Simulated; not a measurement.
**Two runs on CuO**

The cell was built from the zincblende type and relaxed in the same program, and has space group F-43m; it needn't be a known or the stable phase.

First run: DFT, PBE, all-electron LAPW, scalar-relativistic.

Command: `dft run input.yaml --threads 1 --pin off --max-ram 2048MiB --backend cpu --events-out ev --progress --plain --runs-dir out` The run took 9.6 s on 1 thread of Arm Neoverse V2, with other jobs on the host, peak memory 0.27 GiB.

```yaml
crystal:
  lattice:
    - [0.0, 2.2618016073, 2.2618016073]
    - [2.2618016073, 0.0, 2.2618016073]
    - [2.2618016073, 2.2618016073, 0.0]
  atoms:
    - { symbol: Cu, position: [0.0, 0.0, 0.0] }
    - { symbol: O, position: [0.25, 0.25, 0.25] }
kpoints:
  mp_grid: { grid: [8, 8, 8] }
scf:
  occupations: { method: fermi_dirac, width: 0.05 }
hamiltonian:
  xc: pbe
  pseudopotentials: { kind: all_electron, lapw: { basis_error: 0.001 } }
output:
  forces: true
  stress: true
  eigenvalues: true
```

Result: converged; pressure -0.02 GPa; 8 SCF iterations.

The input is then changed:

```diff
@@ -11,7 +11,9 @@
 scf:
   occupations: { method: fermi_dirac, width: 0.05 }
+  mixing: { preconditioner: resta }
 hamiltonian:
   xc: pbe
   pseudopotentials: { kind: all_electron, lapw: { basis_error: 0.001 } }
+  hubbard: { sites: [{ species: Cu, l: d, u_eff: 1.0 }], double_counting: fll }
 output:
   forces: true
```

(1) What does the second run give?

## Answers

(1) It converged; pressure 0.38 GPa; 10 SCF iterations.
